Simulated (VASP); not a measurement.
From VASP inputs to the unnamed code: SiO$_{2}$ (distorted rutile)

INCAR

```
GGA = PE
LREAL = .FALSE.
ISMEAR = -1
ISIF = 2
NSW = 0
ENCUT = 520
PREC = Accurate
LWAVE = .FALSE.
EDIFF = 1E-7
LASPH = .TRUE.
NBANDS = 25
IBRION = -1
LCHARG = .FALSE.
NELM = 120
SIGMA = 0.02
```

KPOINTS

```
KPOINTS created by Atomic Simulation Environment
0
Gamma
6 6 8
0 0 0
```

POSCAR

```
Si O
 1.0000000000000000
     4.1052999999999997   -0.0244000000000000    0.0274000000000000
    -0.0244000000000000    4.1326999999999998    0.0554000000000000
     0.0175000000000000    0.0353000000000000    2.7035999999999998
 Si  O
   2   4
Cartesian
  3.9963786399999992  3.9861116699999997  2.7343987399999996
  2.1351259599999999  2.1108642899999999  1.3237570999999999
  1.1639855199999998  1.0313730899999998  0.2258058200000000
  0.5538845999999999  3.4588247100000000  1.4279682600000001
  3.4032175399999991  0.8050768300000000  1.3299023799999998
  2.9079935999999997  2.9383234400000000  0.1856481600000000
```

VASP ran with the recommended PBE PAW datasets (32 valence electrons in the cell).

**Question.** Write an unnamed-code input for this cell and level of theory.

**Answer.** 

```yaml
crystal:
  lattice:
    - [4.1053, -0.0244, 0.0274]
    - [-0.0244, 4.1327, 0.0554]
    - [0.0175, 0.0353, 2.7036]
  atoms:
    - { symbol: Si, position: [0.975, 0.9619, 0.9818] }
    - { symbol: Si, position: [0.5211, 0.5098, 0.4739] }
    - { symbol: O, position: [0.2847, 0.2506, 0.0755] }
    - { symbol: O, position: [0.1377, 0.8334, 0.5097] }
    - { symbol: O, position: [0.8281, 0.1956, 0.4795] }
    - { symbol: O, position: [0.7124, 0.7148, 0.0468] }
kpoints:
  mp_grid: { grid: [6, 6, 8] }
hamiltonian:
  xc: pbe
scf:
  occupations: { method: fermi_dirac, width: 0.02 }
  n_extra_bands: 5
output:
  forces: true
  stress: true
  eigenvalues: true
```

Other inputs would serve too.

```csv
,VASP,unnamed code
gap between bands v and c on the k mesh,2.72 eV,2.73 eV
least direct gap on the k mesh,2.72 eV,2.73 eV
pressure,52.1 GPa,51.7 GPa
largest force,12.28 eV/Å,12.28 eV/Å
```

Each program uses its own PAW datasets. VASP's cell holds 32 valence electrons and the unnamed code's 32. The unnamed code's stress includes a Pulay correction; VASP's doesn't.

Cost: the PBE single point behind this (6 atoms in its input) took 76 s of wall time on one MPI rank of Intel Xeon Platinum 8488C. Launch command: `mpirun -np 1 vasp_std`. The host was shared, so the time is rough.
